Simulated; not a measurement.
Level of theory: DFT PBE, scalar-relativistic, plane waves, PAW. All cells share a 420 eV cutoff and Γ-centred k meshes spaced at most about 0.3 Å⁻¹ (about 0.25 or finer for metals, 2π included). No spin polarisation.

Each guess is relaxed in cell and atoms at zero pressure, on a coarse mesh first where it starts far from rest and then on a converged one. The steps can't lower the symmetry of the start, but it can rise. Energies are static (0 K, no zero-point motion).

Two unrelaxed guesses for MgH:

Guess 1.

Space group P4/nmm:1 (No. 129). a = 2.974 Å, b = 2.974 Å, c = 5.396 Å, α = 90.00°, β = 90.00°, γ = 90.00°
```tsv
atom	site	symmetry	x	y	z
Mg	2c	4mm	0.0000	0.5000	0.8516
H	2c	4mm	0.0000	0.5000	0.3714
```

Guess 2.

Space group P4/mmm (No. 123). a = 2.689 Å, b = 2.689 Å, c = 3.151 Å, α = 90.00°, β = 90.00°, γ = 90.00°
```csv
atom,site,symmetry,x,y,z
Mg,1c,4/mmm,0.5000,0.5000,0.0000
H,1a,4/mmm,0.0000,0.0000,0.0000
```

**Question.** Do they relax into the same structure? If not, which is lower?

**Answer.** No. Guess 1 ends lower, by 159 meV/atom. Guess 1: P4/nmm at 11.9 Å³/atom → P4/nmm at 12.1 Å³/atom; Guess 2: P4/mmm at 11.4 Å³/atom → P4/mmm at 14.1 Å³/atom. Counting H atoms around Mg (those within 1.25 times the shortest such distance or 1.15 times the sum of covalent radii), the end of guess 1 has Mg 5 and the end of guess 2 has Mg 4. End of guess 1. Conventional cell: a = 2.987 Å, c = 5.410 Å. Mg has 1 H at 2.06 Å and 4 H at 2.23 Å; H is surrounded by 1 Mg at 2.06 Å, 4 Mg at 2.23 Å and 4 H at 2.50 Å. End of guess 2. Conventional cell: a = 2.982 Å, c = 3.173 Å. Around Mg lie 4 H at 2.11 Å; H is surrounded by 4 Mg at 2.11 Å.

Ends held by symmetry can be saddle points. Neither end is the lowest form computed: that has the cooperite type, space group P4_2/mmc (No. 131) and lies 91 meV/atom below the better end. Even the lowest of the cells shown lies +0.10 eV/atom against the elements. With hydrogen, zero-point motion can shift such differences by 10 meV/atom or more. Some candidate types were left out of the draw beforehand, so a known form may be missing.
